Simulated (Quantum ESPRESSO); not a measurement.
**CuO: equation of state with LDA**

Crystal: CuO.

```
Cu O
1.0
     3.28802    0.00000    0.00000
    -1.64401    2.84751    0.00000
     0.00000    0.00000    5.38502
Cu O
2 2
Direct
  0.66667 0.33333 0.00000
  0.33333 0.66667 0.50000
  0.66667 0.33333 0.62520
  0.33333 0.66667 0.12520
```

Measurements of this composition are mostly on another form, of space group No. 15.

```yaml
Program: Quantum ESPRESSO 7.5
Task: equation of state
Functional: LDA
Potentials_or_basis: GBRV 1.5 LDA
Cutoff: 762 eV
Density_cutoff: 6095 eV
k_mesh: 9 × 9 × 5
Occupations: fermi-dirac, width 0.05 eV
Spin: no spin polarisation
```

```
Equilibrium volume                        : 10.72 Å³/atom (rough: see the caveat)
Bulk modulus at fixed shape and positions : 175 GPa (rough)
```

Energy against volume, from the lowest point:
```tsv
volume (Å³/atom)	energy (meV/atom)
11.848	0.00
12.100	23.62
12.352	50.36
12.605	79.79
12.857	111.63
13.109	145.50
13.361	181.16
```

All runs of the series together: 11 min on 1 thread of Intel(R) Xeon(R) Processor @ 2.70GHz, with other jobs on the host.

Caveat: the minimum lies near or beyond the end of the volumes run; the cell was scaled at fixed shape and fractional positions, which overstates the stiffness of a crystal with free parameters, most of all of layers and chains; the run has no spin polarisation.
